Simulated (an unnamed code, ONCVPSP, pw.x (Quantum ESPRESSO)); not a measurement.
## Equation-of-state test of one ONCV potential (tungsten)

ONCVPSP 4.0.1.1 (patched build) input, shortened (lines: element, Z, core and valence counts, functional; n l f; lmax; l rc ep ncon nbas qcut; lloc lpopt rc5 dvloc0; l nproj debl; icmod fcfact rcfact), PBE, scalar-relativistic:

```
  W 74.00   10    5        4      upf
    1    0    2.00
    2    0    2.00
    2    1    6.00
    3    0    2.00
    3    1    6.00
    3    2   10.00
    4    0    2.00
    4    1    6.00
    4    2   10.00
    4    3   14.00
    5    0    2.00
    5    1    6.00
    5    2    4.00
    6    0    1.50
    6    1    0.50
    2
    0    1.45    0.00    4    8    7.90
    1    2.15    0.00    3    7    6.00
    2    1.75    0.00    4    9    5.70
    4    5    1.30    0.00
    0    2    1.60
    1    2    1.10
    2    2    1.50
    2    0.70    1.15
```

Crystal test: sc W in pw.x 7.5, no spin, 12³ k-points, Fermi–Dirac smearing 0.01 Ry, cutoffs 70/280 Ry. The reference is all-electron LAPW (unnamed code) with the same functional, mesh and smearing; V0 and B0 come from Birch–Murnaghan fits to the pressures at five volumes. Errors are pseudo minus all-electron; Δ is the rms difference of the E(V) curves that follow from these fits, minima aligned, over ±6 % about the mean V0. Mesh and smearing are coarse, so the numbers serve the comparison and aren't converged zero-temperature values; the lattice is a test structure that the element need not adopt.

All-electron: a0 = 2.638 Å (V0 = 18.36 Å³/atom), B0 = 216.4 GPa.

**Question.** How far does the potential miss the all-electron equation of state?

**Answer.** mean pressure error (GPa): -2.40; a0 (Å): 2.628; a0 error (%): -0.39; B0 error (%): -0.1; Δ (meV/atom): 10.2.

| V (Å³/atom) | P all-electron (GPa) | P pseudo (GPa) |
| --- | --- | --- |
| 17.612 | 9.79 | 6.85 |
| 18.076 | 3.46 | 0.83 |
| 18.539 | -2.09 | -4.45 |
| 19.002 | -6.95 | -9.07 |
| 19.466 | -11.21 | -13.13 |

**Question.** At the middle volume, how do free energy and pressure move when the wave cutoff is lowered (ecutrho kept at four times it)?

**Answer.**

| cutoff (Ry) | shift of F (meV/atom) | shift of P (GPa) |
| --- | --- | --- |
| 32 | +2503.4 | -73.64 |
| 42 | +409.9 | -20.15 |
| 56 | +10.5 | -1.15 |

The run at the middle volume (84 k-points, 8 iterations) took about 30 s on one core of a shared host (Neoverse-N1, 64 threads, 124 GiB, load 60).
